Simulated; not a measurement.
Notes on LaGa

```
CELL_PARAMETERS angstrom
4.56686 0.00000 0.00000
2.28343 -6.89487 0.00000
0.00000 0.00000 -6.75663
ATOMIC_POSITIONS crystal
Ga 0.40206 0.19588 0.44428
Ga 0.59794 0.80412 0.94428
Ga 0.59794 0.80412 0.55572
Ga 0.40206 0.19588 0.05572
La 0.04827 0.90346 0.25000
La 0.95173 0.09654 0.75000
La 0.22565 0.54870 0.75000
La 0.77435 0.45130 0.25000
```

Single point with PBE, no spin polarisation. Cutoff 420 eV, PAW datasets, 8×8×5 Γ-centred k mesh, fermi-dirac filling (width 0.1 eV).

(1) Is the cell too large or too small?

(2) Is there a gap?

(3) How is the charge shared?

(4) Is it stable against the elements?

Origin: a known structure type with other elements, at an estimated volume, so it need not be a known compound. Caveats: f levels without a U or exact exchange are poorly placed.

Answers

(1) The pressure is 3.3 GPa (compression positive), so with the atoms held at these fractions the cell would first expand. The principal stresses 2.6, 2.9, 4.5 GPa differ, so its shape would change too.

(2) It is a metal, with about 7.8 states/eV a cell as the mean within 0.25 eV of the Fermi level, mostly La d (53 %) and Ga p (33 %).

(3) Bader charges in e: La +1.04 to +1.09, Ga -1.06. In the mean La gives up most and Ga takes most.

(4) -0.57 eV an atom against the elements' usual phases (free molecules for gases, crystals otherwise, with no correction for O₂ or N₂), so it is bound against them; other compounds may still compete. Relaxing would lower it.

The run behind this (8 atoms in its input) needed 2.9 min on one thread (processor not recorded). The program was a development build.
